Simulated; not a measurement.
This log comes from an electronic-structure code, run on As2Te3 on the sites of the tetradymite structure (relaxed group R-3m). Cell and atoms come from a relaxation with r2SCAN+rVV10.

Structure:
```xyz
5
Lattice="2.0218 1.1673 9.9761 -2.0218 1.1673 9.9761 0.0000 -2.3345 9.9761" Properties=species:S:1:pos:R:3 pbc="T T T"
As    0.0000    0.0000   18.1125
As    0.0000    0.0000   11.8157
Te    0.0000    0.0000   23.3890
Te    0.0000    0.0000    6.5392
Te    0.0000    0.0000    0.0000
```

What the program printed (shortened):
```
scf.n_extra_bands = 5 over 39 filled bands (N_el = 78.0): the run solves 44 bands
Functional definition: r2SCAN
Crystal: 5 atoms, lattice volume = 141.256 Å³
Basis set: ecut = 500 eV, 3595 PW (Γ), FFT grids on a1−a3, a2−a3, a3
Symmetry: 12 space group operations
Space group: R-3m (ITA 166)
k-points: 65 of 512
preconditioner: auto → Resta (q_TF=auto, 2.471 Å⁻¹)  ε∞=5.1  [insulator: Δε(μ)=0.422 eV  ℏωp=16.5 eV]
SCF 1 converged in 8 iterations: F = -30713.476242 eV  dr2 = 1.39e-8
Free energy (F): -30713.476242 eV
Fermi energy:    9.399857 eV
--- Per-component energies (eV) ---
  E_band       = -1312.132544
  E_kinetic    = 743.316628
  E_local      = -7647.512367
  E_nonlocal   = -2272.124324
  E_hartree    = 4533.647193
  E_xc         = -492.937495
  E_vxc        = -503.068086
  E_paw        = -17752.007523
  E_vpaw       = -729.610185
  E_vtau       = 29.571696
  E_ewald      = -7823.797977
  E_core_change = -2.060249
--- Forces (eV/Å), atoms counted from 1 ---
  atom   1  As      0.00000      0.00000    -0.06764
  atom   2  As      0.00000      0.00000      0.06764
  atom   3  Te      0.00000      0.00000    -0.04207
  atom   4  Te      0.00000      0.00000      0.04207
  atom   5  Te      0.00000      0.00000      0.00000
--- Stress (GPa, compression-positive) ---
        1.040593       0.000000       0.000000
        0.000000       1.040593       0.000000
        0.000000       0.000000       0.783486
  P = ⅓ Tr σ = 0.9549 GPa (9.549 kbar)
--- Band table (eV; the first three rows and the last of 65) ---
  k-point 0: bands = […, 7.1787, 7.3848, 7.3848, 8.6168, 8.6168, 9.3148, 9.9952, 9.9952, 10.0591, 11.6343, …]
  k-point 1: bands = […, 7.0669, 7.2373, 7.9636, 8.3796, 8.5910, 8.8878, 10.5181, 10.5553, 10.8786, 11.6190, …]
  k-point 2: bands = […, 6.0184, 6.6511, 7.2984, 8.2783, 8.5907, 8.9525, 10.4512, 10.7946, 10.9835, 12.1753, …]
  k-point 64: bands = […, 7.4446, 7.4446, 8.1458, 8.4875, 8.4875, 8.9129, 10.3002, 10.3002, 10.3812, 11.3450, …]
```

The file bands.tsv (bands near the Fermi energy, numbered from 0, rounded):
```tsv
# k_distance	band_34	band_35	band_36	band_37	band_38	band_39	band_40	band_41	band_42
# fermi_ev = 9.399857
# [0, 0, 0] at k_distance = 0.000000
# [0.5, 0.5, 0.5] at k_distance = 0.314913
# [0.8242063953, 0.1757936047, 0.5] at k_distance = 1.322478
# [0.5, -0.1757936047, 0.1757936047] at k_distance = 1.538091
# [0.5, 0, 0] at k_distance = 2.084421
# [0.3378968024, -0.3378968024, 0] at k_distance = 2.620008
# [0.6621031976, 0, 0.3378968024] at k_distance = 2.831382
# [0.5, 0, 0.5] at k_distance = 3.335164
# [0.3125, 0.432292, 0.432292] at k_distance = 4.357552
# [0.317708, 0.416667, 0.416667] at k_distance = 4.395330
# [0.25, 0.375, 0.375] at k_distance = 4.451799
# levels_relative_to = fermi_ev
0.000	-2.015	-2.015	-0.783	-0.783	-0.085	0.595	0.595	0.659	2.234
0.315	-1.955	-1.254	-0.912	-0.912	-0.487	0.900	0.900	0.981	1.945
1.322	-3.869	-3.366	-1.964	-1.014	-0.771	1.292	1.460	2.494	3.507
1.538	-3.869	-3.366	-1.964	-1.014	-0.771	1.292	1.460	2.494	3.507
2.084	-3.390	-3.372	-2.380	-0.987	-0.718	0.633	1.170	2.693	3.336
2.620	-3.614	-3.604	-1.920	-1.177	-0.704	1.145	1.966	2.146	3.716
2.831	-3.614	-3.604	-1.920	-1.177	-0.704	1.145	1.966	2.146	3.716
3.335	-3.180	-2.302	-1.877	-1.325	-1.304	0.629	1.649	1.860	3.136
4.358	-2.225	-2.148	-0.645	-0.396	0.029	0.464	0.799	1.305	2.399
4.395	-2.162	-1.907	-0.668	-0.292	-0.004	0.338	0.760	1.227	2.235
4.452	-2.221	-2.214	-0.662	-0.407	-0.021	0.546	0.815	1.286	2.452
```
In order the rows are Γ, T, H₂, H₀, L, S₀, S₂, F, (0.312, 0.432, 0.432), (0.318, 0.417, 0.417), (1/4, 3/8, 3/8).

Q: What input produced it? Give the YAML.

A:
```yaml
crystal:
  # lattice and atoms as above
kpoints:
  mp_grid: { grid: [8, 8, 8] }
  band_path:
    path:
      - [0.0, 0.0, 0.0]
      - [0.5, 0.5, 0.5]
      - [0.8242063953, 0.1757936047, 0.5]
      - [0.5, -0.1757936047, 0.1757936047]
      - [0.5, 0.0, 0.0]
      - [0.3378968024, -0.3378968024, 0.0]
      - [0.6621031976, 0.0, 0.3378968024]
      - [0.5, 0.0, 0.5]
      - [0.3125, 0.432292, 0.432292]
      - [0.317708, 0.416667, 0.416667]
      - [0.25, 0.375, 0.375]
    npoints: 1
hamiltonian:
  xc: r2scan
scf:
  occupations: { method: fixed }
  n_extra_bands: 5
output:
  forces: true
  stress: true
  eigenvalues: true
```
The term E_vtau belongs to a meta-GGA, which reads the kinetic-energy density. A single point prints forces and stress when the output block asks for them. Not every key shows in the log; this is the file that was used.

Run as `dft run input.yaml --threads 2 --pin off --max-ram 18432MiB --backend cpu --events-out ev --progress --plain --runs-dir out`. Wall time 18 s on 2 threads of AMD EPYC 7R13 Processor (Zen 3) (shared host), load about 1.5 per core; peak host memory 1 GiB.

These are computed values for a spin-unpolarised cell that may be hypothetical; none is a measurement.

Spin-orbit coupling is left out, which matters wherever the heavy atoms make up the band edges.
